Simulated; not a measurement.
**CdHg3Te4 and its competing phases**

Theory: DFT PBE, scalar-relativistic, plane waves, PAW. Settings: cutoff 420 eV, Γ-centred meshes spaced at most about 0.3 Å⁻¹, and about 0.25 Å⁻¹ or finer for metals (2π included), Gaussian smearing. No spin polarisation.

The zero of energy is the elements' standard structures at the same level; no fitted shifts are applied. The references include crystalline Hg.

Temperature and zero-point effects are left out. For metals, differences of a few meV/atom aren't resolved. These runs have no spin–orbit coupling, which can matter for Hg and Te. The reference form of Te is held partly by dispersion forces, which this level lacks.

The competitors are the elements and 7 reference phases of this chemical system (from databases or known types: Cd2Hg, CdHg, CdHg2, CdHg3, CdHgTe2, CdTe, HgTe), relaxed at the same level; other known phases may be missing.

The candidate was reached from: Cd and Hg ordered on zinc blende sites.

Space group P-4m2 (No. 115). a = 4.700 Å, b = 4.700 Å, c = 13.268 Å, α = 90.00°, β = 90.00°, γ = 90.00°
```tsv
atom	site	symmetry	x	y	z
Cd	1c	-4m2	0.5000	0.5000	0.5000
Hg	2e	2mm.	0.0000	0.0000	0.7495
Hg	1b	-4m2	0.5000	0.5000	0.0000
Te	2g	2mm.	0.5000	0.0000	0.3762
Te	2g	2mm.	0.0000	0.5000	0.1253
```

The lowest competing mixture at this composition:

```
phase      space group             source  share of atoms  ΔE_f (eV/atom)
 CdTe  F-43m (No. 216)                COD          0.2500          -0.464
 HgTe  F-43m (No. 216)  Materials Project          0.7500          -0.175
```

Question: What are the hull's energy here, the candidate's formation energy and its margin?

Answer: The hull lies at -0.247 eV/atom, the weighted sum of the last column. The candidate has -0.245 eV/atom, which is level with it within the noise. The candidate matches no cell in the subsets of the Crystallography Open Database and the Materials Project at hand.
